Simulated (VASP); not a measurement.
# AlCo: convergence, density of states at the Fermi level

AlCo, Pm-3m (no. 221), 2 atoms in the cell. LDA, density of states on a second, denser mesh; PAW potentials Co, Al (LDA set). VASP 6.6.1.

Wanted: states at the Fermi level within 5 %; Fermi level on the dense mesh within 0.02 eV.

POSCAR:
```
AlCo
1.0
    2.8194032100      0.0000000000      0.0000000000
    0.0000000000      2.8194032100      0.0000000000
    0.0000000000      0.0000000000      2.8194032100
Co Al
1 1
Direct
    0.5000000000      0.5000000000      0.5000000000
    0.0000000000      0.0000000000      0.0000000000
```

The series start from KSPACING_OPT: 0.16; k mesh: 7 × 7 × 7; Cutoff ENCUT (eV): 400; NEDOS: 3001. Each series keeps the choices made before it, and each single choice may use up half of a tolerance.

## KSPACING_OPT

| KSPACING_OPT | States at the Fermi level (states/eV/atom) | Fermi level on the dense mesh (eV) | Time (s) |
|---|---|---|---|
| 0.4 | 0.3766 | 10.803 | 15 |
| 0.25 | 0.3006 | 10.760 | 18 |
| 0.16 | 0.3573 | 10.752 | 40 |
| 0.1 | 0.3526 | 10.734 | 63 |
| 0.065 (reference) | 0.3555 | 10.732 | 188 |

Chosen: 0.1, the loosest value from which every tighter one stays within half of the tolerance.

## k mesh

| k mesh | States at the Fermi level (states/eV/atom) | Fermi level on the dense mesh (eV) | Time (s) |
|---|---|---|---|
| 5 × 5 × 5 | 0.3595 | 10.706 | 65 |
| 7 × 7 × 7 | 0.3526 | 10.734 | 63 |
| 12 × 12 × 12 (reference) | 0.352 | 10.742 | 90 |

Chosen: 7 × 7 × 7.

## Cutoff ENCUT (eV)

| Cutoff ENCUT (eV) | States at the Fermi level (states/eV/atom) | Fermi level on the dense mesh (eV) | Time (s) |
|---|---|---|---|
| 300 | 0.3526 | 10.743 | 32 |
| 400 | 0.3526 | 10.734 | 63 |
| 500 | 0.3526 | 10.733 | 74 |
| 700 (reference) | 0.3527 | 10.733 | 91 |

Chosen: 400.

## NEDOS

| NEDOS | States at the Fermi level (states/eV/atom) | Fermi level on the dense mesh (eV) | Time (s) |
|---|---|---|---|
| 301 | 0.4126 | 10.725 | 66 |
| 1001 | 0.3541 | 10.734 | 64 |
| 3001 (reference) | 0.3526 | 10.734 | 63 |

Chosen: 1001.

## All choices together

| Input | States at the Fermi level (states/eV/atom) | Fermi level on the dense mesh (eV) | Time (s) |
|---|---|---|---|
| program defaults, k points 0.5 per Å apart (naive) | 0.3747 | 10.725 | 2.6 |
| chosen settings | 0.3541 | 10.734 | 64 |
| reference settings throughout | 0.3544 | 10.738 | 287 |

The tolerance is met.

## The input

INCAR:
```
  PREC = Accurate
  ENCUT = 400
  EDIFF = 1E-6
  ISMEAR = -5
  SIGMA = 0.05
  LASPH = T
  LREAL = F
  ALGO = Normal
  NELM = 120
  LWAVE = F
  LCHARG = F
  NBANDS = 19
  KPAR = 2
  GGA = CA
  ISPIN = 2
  MAGMOM = 2 0
  LMAXMIX = 4
  NEDOS = 1001
  KSPACING_OPT = 0.1
```

KPOINTS:
```
Automatic mesh
0
Gamma
  7 7 7
  0 0 0
```

Commands:
```
cat potpaw_LDA.64/Co/POTCAR potpaw_LDA.64/Al/POTCAR > POTCAR
mpirun -np 2 vasp_std > vasp.out
```

The chosen input took VASP 6.6.1 64 s on 2 cores (Intel Xeon Platinum 8259CL @ 2.50GHz (Skylake/Cascade Lake)), a shared host.

## An input that fails: no diagonalisation on the second mesh

It runs to its end, but against the unchanged starting input it is off by 26 % in the states at the Fermi level, 16.373 eV in the Fermi level on the dense mesh.

Changes against the starting input:
```
+ KPOINTS_OPT_MODE = 0
```
